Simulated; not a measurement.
Computed with an electronic-structure code (plane waves, PAW, 420 eV cutoff): PBEsol, scalar-relativistic, no spin polarisation, Γ-centred 8×8×8 mesh, 0.05 eV Gaussian smearing; PAW files: the program's generated set soft_2.

A crystal of composition YX, relaxed at this level of theory, gives this pattern between 10° and 80°.

Cu Kα1 powder pattern (kinematic, no thermal factors).
2θ (°) (relative intensity): 24.25 (17), 34.56 (100), 42.67 (5), 49.68 (18), 56.03 (8), 61.93 (38), 72.90 (12), 78.12 (4)

Problem. Which lattice and cell does the pattern come from?

Solution. Cubic, space group Pm-3m (No. 221), a = 3.667 Å, b = 3.667 Å, c = 3.667 Å, α = 90.00°, β = 90.00°, γ = 90.00°. The line positions fix the lattice at most, not the space group, and lines under 1 % of the strongest aren't listed; this is the group of the computed cell.

The calculation on YX, where X is one element, gave:

| Quantity | Value |
| --- | --- |
| Band gap | zero (metallic) |
| Density of states at the Fermi level | about 1 states/(eV·atom) |
| Formation energy from the elements (0 K, uncorrected) | -0.61 eV/atom |
| Bulk modulus (Birch–Murnaghan) | 75 GPa |
| Pressure derivative B0′ | 4.6 |

Sites: Y on 1a, X on 1b.

Problem. Which element is X?
A. Hg
B. Pb
C. Pt
D. Tl

Solution. A. X is Hg, so the compound is YHg.

The start was a prototype's sites filled with these elements; the Crystallography Open Database holds the compound in this structure.

Scalar-relativistic only: spin–orbit splittings of the heavy atoms' levels are missing.

Cost: 5 of the runs behind this (PBEsol single point; inputs of 2 atoms) took 1 to 4.3 s of wall time each (median 1 s), on 4 threads (processor not recorded). The program was a development build.
